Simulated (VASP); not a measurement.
# SrTe (Pm-3m) in VASP: settings compared

Aim: see how the results for SrTe move with the level of theory and the settings. Levels: r2SCAN, PBE. Tasks: single point.

Everything below comes from runs of VASP 6.6.1. Logs are shortened: lines on timing, memory, paths and dates and some standing lists are left out, and cuts for length are marked.

### Step 1. The structure

The structure is cubic, space group Pm-3m (No. 221). Conventional cell: a = 4.077 Å, b = 4.077 Å, c = 4.077 Å, α = 90.00°, β = 90.00°, γ = 90.00°. Sr (site symmetry m-3m) has 8 Te at 3.53 Å as nearest neighbours. Around Te (site symmetry m-3m) lie 8 Sr at 3.53 Å.

The cell comes from a database or a generator and needn't be the stable form of this composition.

### Step 2. Single point, r2SCAN

INCAR

```
  PREC = Accurate
  ENCUT = 520
  EDIFF = 1E-6
  ISMEAR = 0
  SIGMA = 0.05
  LREAL = F
  LASPH = T
  NELM = 80
  ALGO = Normal
  ISIF = 2
  LWAVE = F
  LCHARG = F
  METAGGA = R2SCAN
  LMIXTAU = T
  NBANDS = 15
```

KPOINTS

```
regular mesh
0
Gamma
  8 8 8
```

POSCAR

```
SrTe
1.0
    4.0774882049      0.0000000000      0.0000000000
    0.0000000000      4.0774882049      0.0000000000
    0.0000000000      0.0000000000      4.0774882049
Sr Te
1 1
Direct
    0.0000000000      0.0000000000      0.0000000000
    0.5000000000      0.5000000000      0.5000000000
```

Potentials or basis: VASP PAW PBE potentials, release 64 (Sr_sv, Te).

On the command line:

```sh
$ cat potpaw_PBE.64/Sr_sv/POTCAR potpaw_PBE.64/Te/POTCAR > POTCAR
$ mpirun -np 1 vasp_std > vasp.out
```

OUTCAR:

```text
PREC = Accurate
   ENCUT = 520
   EDIFF = 1E-6
   ISMEAR = 0
   LREAL = F
   LASPH = T
   NELM = 80
   ISIF = 2
   METAGGA = R2SCAN

 ion  position               nearest neighbor table
   1  0.000  0.000  0.000-   2 3.53   2 3.53   2 3.53   2 3.53   2 3.53   2 3.53   2 3.53   2 3.53

   2  0.500  0.500  0.500-   1 3.53   1 3.53   1 3.53   1 3.53   1 3.53   1 3.53   1 3.53   1 3.53

  LATTYP: Found a simple cubic cell.
 ALAT       =     4.0774882049

  Lattice vectors:

 A1 = (   4.0774882049,   0.0000000000,   0.0000000000)
 A2 = (   0.0000000000,   4.0774882049,   0.0000000000)
 A3 = (   0.0000000000,   0.0000000000,   4.0774882049)

Analysis of symmetry for initial positions (statically):
=====================================================================
 Subroutine PRICEL returns:
 Original cell was already a primitive cell.

 Routine SETGRP: Setting up the symmetry group for a
 simple cubic supercell.

 Subroutine GETGRP returns: Found 48 space group operations
 (whereof 48 operations were pure point group operations)
 out of a pool of 48 trial point group operations.

The static configuration has the point symmetry O_h .

Analysis of symmetry for dynamics (positions and initial velocities):
=====================================================================
 Subroutine PRICEL returns:
 Original cell was already a primitive cell.

 Routine SETGRP: Setting up the symmetry group for a
 simple cubic supercell.

 Subroutine GETGRP returns: Found 48 space group operations
 (whereof 48 operations were pure point group operations)
 out of a pool of 48 trial point group operations.

The dynamic configuration has the point symmetry O_h .

 Subroutine INISYM returns: Found 48 space group operations
 (whereof 48 operations are pure point group operations),
 and found     1 'primitive' translations

----------------------------------------------------------------------------------------

                                     Primitive cell

  volume of cell :      67.7920

  direct lattice vectors                    reciprocal lattice vectors
     4.077488205  0.000000000  0.000000000     0.245249023  0.000000000  0.000000000
     0.000000000  4.077488205  0.000000000     0.000000000  0.245249023  0.000000000
     0.000000000  0.000000000  4.077488205     0.000000000  0.000000000  0.245249023

  length of vectors
     4.077488205  4.077488205  4.077488205     0.245249023  0.245249023  0.245249023

  position of ions in fractional coordinates (direct lattice)
     0.000000000  0.000000000  0.000000000
     0.500000000  0.500000000  0.500000000

  ion indices of the primitive-cell ions
   primitive index   ion index
                 1           1
                 2           2

----------------------------------------------------------------------------------------

 KPOINTS: regular mesh

Automatic generation of k-mesh.
 Grid dimensions read from file:
 generate k-points for:    8    8    8

 Generating k-lattice:

  Cartesian coordinates                     Fractional coordinates (reciprocal lattice)
     0.030656128  0.000000000  0.000000000     0.125000000  0.000000000  0.000000000
     0.000000000  0.030656128  0.000000000     0.000000000  0.125000000  0.000000000
     0.000000000  0.000000000  0.030656128     0.000000000  0.000000000  0.125000000

  Length of vectors
     0.030656128  0.030656128  0.030656128

  Shift w.r.t. Gamma in fractional coordinates (k-lattice)
     0.000000000  0.000000000  0.000000000

 Subroutine IBZKPT returns following result:
 ===========================================

 Found     35 irreducible k-points:

 Following reciprocal coordinates:
            Coordinates               Weight
  0.000000  0.000000  0.000000      1.000000
  0.125000  0.000000  0.000000      6.000000
  0.250000  0.000000  0.000000      6.000000
  0.375000  0.000000  0.000000      6.000000
  0.500000  0.000000  0.000000      3.000000
  0.125000  0.125000  0.000000     12.000000
[... 16 lines left out ...]
  0.375000  0.375000  0.125000     24.000000
  0.500000  0.375000  0.125000     24.000000
 [... further k-points ...]
   k-points           NKPTS =     35   k-points in BZ     NKDIM =     35   number of bands    NBANDS=     15
   number of dos      NEDOS =    301   number of ions     NIONS =      2
   total plane-waves  NPLWV =  27000
   dimension x,y,z NGX =    30 NGY =   30 NGZ =   30
   dimension x,y,z NGXF=    60 NGYF=   60 NGZF=   60
   ions per type =               1   1
   NGX,Y,Z   is equivalent  to a cutoff of  12.23, 12.23, 12.23 a.u.
   NGXF,Y,Z  is equivalent  to a cutoff of  24.46, 24.46, 24.46 a.u.
 SYSTEM =  unknown system
   PREC   = accura    normal or accurate (medium, high low for compatibility)
   ISTART =      0    job   : 0-new  1-cont  2-samecut
   ICHARG =      2    charge: 1-file 2-atom 10-const
   ISPIN  =      1    spin polarized calculation?
   LNONCOLLINEAR =      F non collinear calculations
   LSORBIT =      F    spin-orbit coupling
   LASPH  =      T    aspherical Exc in radial PAW
   ENCUT  =  520.0 eV  38.22 Ry    6.18 a.u.   7.58  7.58  7.58*2*pi/ulx,y,z
   NELM   =     80;   NELMIN=  2; NELMDL= -5     # of ELM steps
   EDIFF  = 0.1E-05   stopping-criterion for ELM
   LREAL  =      F    real-space projection
   EDIFFG = 0.1E-04   stopping-criterion for IOM
   NSW    =      0    number of steps for IOM
   IBRION =     -1    ionic relax: 0-MD 1-quasi-New 2-CG
   NFREE  =      0    steps in history (QN), initial steepest desc. (CG)
   ISIF   =      2    stress and relaxation
   ISYM   =      2    0-nonsym 1-usesym 2-fastsym
   POTIM  = 0.5000    time-step for ionic-motion
   TEBEG  =    0.0;   TEEND  =   0.0 temperature during run
   PSTRESS=    0.0 pullay stress
   NELECT =      16.0000    total number of electrons
   NUPDOWN=      -1.0000    fix difference up-down
   EMIN   =  10.00;   EMAX   =-10.00  energy-range for DOS
   EFERMI =   0.00;   METHOD = LEGACY
   ISMEAR =     0;   SIGMA  =   0.05  broadening in eV -4-tet -1-fermi 0-gaus
   EFERMI_NEDOS =   21; number of points for ismear=-14 and -15
   IALGO  =     38    algorithm
   IMIX   =      4    mixing-type and parameters
     AMIX     =   0.40;   BMIX     =  1.00
     AMIX_MAG =   1.60;   BMIX_MAG =  1.00
  volume/ion in A,a.u.               =      33.90       228.74
  Fermi-wavevector in a.u.,A,eV,Ry     =   1.011709  1.911852 13.926302  1.023554
  Thomas-Fermi vector in A             =   2.144774
   LORBIT       =      0    0 simple, 1 ext, 2 COOP (PROOUT), +10 PAW based schemes
   METAGGA = R2SCAN    functional components
   LHFCALC =     F    Hartree Fock is set to
   AEXX    =    0.0000 exact exchange contribution
   IVDW    =     0    specifies the selected vdW correction
   LEPSILON=     F    determine dielectric tensor
   LRPA    =     F    only Hartree local field effects (RPA)
 non-spin polarized calculation
 Gauss-broadening in eV      SIGMA  =   0.05
  energy-cutoff  :      520.00
  volume of cell :       67.79
 maximum number of plane-waves:      1856
   NGX = 15   NGY = 15   NGZ = 15

 number of electron      16.0000000 magnetization

 Free energy of the ion-electron system (eV)
  ---------------------------------------------------
  ext. energy  EPLUGINS =         0.00000000
  ---------------------------------------------------
  free energy    TOTEN  =       -44.05718868 eV

  energy without entropy =      -44.05718868  energy(sigma->0) =      -44.05718868

 E-fermi :   4.6606     XC(G=0):  -9.3614

 val. band max:        4.4327892819   @ k =   0.5000   0.5000   0.0000
 cond. band min:       5.3296132308   @ k =   0.5000   0.5000   0.0000
 fundamental gap:      0.8968239489
 Fermi energy:         4.6605609964

 k-point     1 :       0.0000    0.0000    0.0000
  band No.  band energies     occupation
      1     -32.9081      2.00000
      2     -14.2162      2.00000
      3     -14.2162      2.00000
      4     -14.2162      2.00000
      5      -6.9935      2.00000
      6       3.6860      2.00000
      7       3.6860      2.00000
      8       3.6860      2.00000
      9       5.7148      0.00000
     10       5.7148      0.00000
     11       6.9553      0.00000
     12       9.5391      0.00000
     13       9.5391      0.00000
     14       9.5391      0.00000
     15      13.4183      0.00000

 k-point     2 :       0.1250    0.0000    0.0000
  band No.  band energies     occupation
      1     -32.9068      2.00000
      2     -14.2458      2.00000
      3     -14.2133      2.00000
      4     -14.2133      2.00000
      5      -6.9013      2.00000
      6       2.7797      2.00000
      7       3.6567      2.00000
      8       3.6567      2.00000
      9       5.8183      0.00000
     10       6.2613      0.00000
     11       7.6711      0.00000
     12       9.5892      0.00000
     13       9.5897      0.00000
     14       9.5897      0.00000
     15      12.6266      0.00000

 k-point     3 :       0.2500    0.0000    0.0000
  band No.  band energies     occupation
      1     -32.9037      2.00000
      2     -14.3161      2.00000
      3     -14.2063      2.00000
      4     -14.2063      2.00000
      5      -6.6633      2.00000
      6       1.4521      2.00000
      7       3.5830      2.00000
      8       3.5830      2.00000
      9       6.1071      0.00000
     10       7.1736      0.00000
     11       9.0067      0.00000
     12       9.7173      0.00000
     13       9.8027      0.00000
     14       9.8027      0.00000
     15      11.3332      0.00000

 k-point     4 :       0.3750    0.0000    0.0000
  band No.  band energies     occupation
      1     -32.9005      2.00000
      2     -14.3846      2.00000
      3     -14.1994      2.00000
      4     -14.1994      2.00000
      5      -6.3971      2.00000
      6       0.4668      2.00000
      7       3.5058      2.00000
      8       3.5058      2.00000
      9       6.4856      0.00000
     10       8.3695      0.00000
     11       9.8578      0.00000
     12       9.9322      0.00000
     13      10.2499      0.00000
     14      10.2499      0.00000
     15      10.2717      0.00000
[... 307 lines left out ...]
 k-point    22 :       0.5000    0.2500    0.1250
  band No.  band energies     occupation
      1     -32.8936      2.00000
      2     -14.3822      2.00000
      3     -14.2776      2.00000
      4     -14.2126      2.00000
      5      -6.1258      2.00000
      6       0.7173      2.00000
      7       2.2203      2.00000
      8       3.3862      2.00000
      9       6.6332      0.00000
     10       7.8994      0.00000
     11       8.2519      0.00000
     12       9.9021      0.00000
     13      10.0978      0.00000
     14      11.1197      0.00000
     15      11.6631      0.00000

 k-point    23 :       0.3750    0.3750    0.1250
  band No.  band energies     occupation
      1     -32.8918      2.00000
      2     -14.3454      2.00000
      3     -14.3377      2.00000
      4     -14.2092      2.00000
      5      -6.0846      2.00000
      6       1.2753      2.00000
      7       1.5164      2.00000
      8       3.4568      2.00000
      9       6.2362      0.00000
     10       8.0087      0.00000
     11       8.1240      0.00000
     12       9.1063      0.00000
     13      10.1746      0.00000
     14      10.7663      0.00000
     15      12.7343      0.00000

 k-point    24 :       0.5000    0.3750    0.1250
  band No.  band energies     occupation
      1     -32.8906      2.00000
      2     -14.3657      2.00000
      3     -14.3352      2.00000
      4     -14.2066      2.00000
      5      -6.0328      2.00000
      6       1.1207      2.00000
      7       1.5629      2.00000
      8       3.5549      2.00000
      9       5.9389      0.00000
     10       7.9523      0.00000
     11       7.9734      0.00000
     12       9.1049      0.00000
     13      10.4162      0.00000
     14      11.1084      0.00000
     15      12.3479      0.00000

 [... further k-points ...]
[... 5 lines left out ...]
  --------------------------------------------------------------------------------------
  -------------------------------------------------------------------------------------
  Total        0.0691719      0.0691719      0.0691719      0.0000000     -0.0000000      0.0000000
  in kB        1.6347901      1.6347901      1.6347901      0.0000000     -0.0000000      0.0000000
  external PRESSURE =       1.6347901 kB  Pullay stress =       0.0000000 kB

 VOLUME and BASIS-vectors are now :
 -----------------------------------------------------------------------------
  energy-cutoff  :      520.00
  volume of cell :       67.79
      direct lattice vectors                 reciprocal lattice vectors
     4.077488205  0.000000000  0.000000000     0.245249023  0.000000000  0.000000000
     0.000000000  4.077488205  0.000000000     0.000000000  0.245249023  0.000000000
     0.000000000  0.000000000  4.077488205     0.000000000  0.000000000  0.245249023

 POSITION                                       TOTAL-FORCE (eV/Angst)
 -----------------------------------------------------------------------------------
      0.00000      0.00000      0.00000         0.000000      0.000000      0.000000
      2.03874      2.03874      2.03874         0.000000      0.000000      0.000000
 -----------------------------------------------------------------------------------
    total drift:                                0.000000     -0.000000     -0.000000

  FREE ENERGIE OF THE ION-ELECTRON SYSTEM (eV)
  ---------------------------------------------------
  free  energy   TOTEN  =       -44.0571886789 eV

  energy  without entropy=      -44.0571886789  energy(sigma->0) =      -44.05718868
```

Run time: 77 s. Hardware: 1 thread of Intel Xeon 6975P-C (Granite Rapids), shared host; peak memory 0.2 GiB.

What came out:

```yaml
Free_energy: -44.0572 eV
Pressure: 0.2 GPa
Band_gap_on_the_k_mesh: 0.90 eV, direct
```

Caveat: the PAW data sets were made with another functional, which shifts forces and pressure a little; spin-orbit coupling is left out, which moves the levels of the heavy elements. r2SCAN opens gaps a little over a GGA but as a rule still falls short of measured ones.

(Part 1 of 2 ends here.)
